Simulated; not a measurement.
The structure comes from a relaxation in the same program, started in the zincblende type. Whether it is a known phase or the ground state wasn't checked. The listed cell was then made from it by scaling, straining or moving an atom.

An input for TlF: DFT, PBE, all-electron PAW with datasets made for the crystal, scalar-relativistic.

```yaml
crystal:
  lattice:
    - [0.0, 3.016639753, 3.016639753]
    - [3.016639753, 0.0, 3.016639753]
    - [3.016639753, 3.016639753, 0.0]
  atoms:
    - { symbol: Tl, position: [0.0, 0.0, 0.0] }
    - { symbol: F, position: [0.25, 0.25, 0.25] }
kpoints:
  mp_grid: { grid: [13, 13, 13] }
scf:
  occupations: { method: fermi_dirac, width: 0.05 }
hamiltonian:
  xc: pbe
  pseudopotentials: { kind: all_electron, datasets: crystal }
output:
  forces: true
  stress: true
  eigenvalues: true
  efg: { contact_densities: true }
```

The results part of the log:

```
SCF 1 converged in 9 iterations: F = -553495.574844 eV  dr2 = 4.43e-8
  Residual-converged pass: ⟨swp⟩=4.0  Hψ=3157  notcnv=0  max |occ|·‖R‖ = 5.0e-6 eV (tolerance 5.3e-6 eV)  dr2=4.40e-8  dr2_onsite=4.30e-8  max |Δocc| = 1.5e-18
  greatest PAW one-centre occupation: 0.980 electrons in one spin orbital (limit 2), on the F atom at site 1 (counted from 0), in its partial waves of l = 0
SCF converged after 9 iterations
Free energy (F): -553495.574844 eV
Harris-Foulkes:  -553495.574844 eV  (|F-HF|=4.25e-8)
Internal energy: -553495.574844 eV  (E = F + TS)
E sigma→0 (E₀):  -553495.574844 eV
Past the cutoff: the bands carry plane waves up to 1.75 times it, of which those up to 1.5 times it add -0.000504 eV an atom, each by itself; the spheres take 0.000690 eV an atom off the energy for waves past 1.75 times it
By the cutoff:   a pressure is off by up to 0.009 GPa (1.2 times the spheres' own share and the shells' term, over an atom's volume, and 0.004 GPa: a bound that held against runs at twice the plane waves)
Past the cutoffs: a stress includes 0.0046 GPa for waves and charges beyond them, in addition to the slope of what the spheres take
In the spheres:  the bands' charges fall short by 5.1e-7 e at most (sound up to 1e-3), those of shells solved beside the bands by 9.5e-8 e (sound up to 5e-4)
Fermi energy:    7.378981 eV
--- Per-component energies (eV) ---
  The terms above E_closure are by the made datasets' own strengths, without shells solved beside the bands.
--- Forces (eV/Å), atoms counted from 1 ---
  atom   1  Tl    -0.00000000     0.00000000    -0.00000000
  atom   2  F      0.00000000     0.00000000     0.00000000
  max |Σ_I F_I| component: 1.46e-16 eV/Å
--- Stress (GPa, compression-positive) ---
        1.552119       0.000000       0.000000
        0.000000       1.552119      -0.000000
        0.000000      -0.000000       1.552119
  P = ⅓ Tr σ = 1.5521 GPa (15.521 kbar)
  It holds what live shells' own plane waves past their cutoff add
--- PAW observables at the nuclei: V_zz in 10²¹ V/m², potentials from the cell's mean, atoms counted from 1 ---
  atom   1  Tl V_zz =    -0.000000   η = 0.0000   by run symmetry: forbidden
            electrostatic potential = -17128.256818 V   contact ρ = 15274098.603087 e/Å³
  atom   2  F  V_zz =    -0.000000   η = 0.0000   by run symmetry: forbidden
            electrostatic potential = -738.438864 V   contact ρ = 3130.552521 e/Å³
--- Band table (eV; the first three rows and the last of 84) ---
  k-point 0: bands = ["-15.0657", "-3.4854", "-3.4854", "-3.4854", "-3.3658", "-3.3658", "1.8519", "3.6076", "3.6076", "3.6076", "13.4354", "13.4354"]
  k-point 1: bands = ["-15.0642", "-3.4813", "-3.4813", "-3.4777", "-3.3660", "-3.3660", "1.8181", "3.5974", "3.5974", "3.6759", "12.8561", "13.4299"]
  k-point 2: bands = ["-15.0600", "-3.4711", "-3.4711", "-3.4553", "-3.3653", "-3.3653", "1.7292", "3.5690", "3.5690", "3.8639", "11.8454", "13.4114"]
  k-point 83: bands = ["-15.0314", "-3.4218", "-3.4074", "-3.3522", "-3.3326", "-3.2760", "1.4402", "3.0354", "3.1218", "5.7579", "9.8657", "10.8482"]
```

The run behind this (2 atoms in its input) needed 14 s (wall time) on one thread (processor not recorded). The program was a development build.
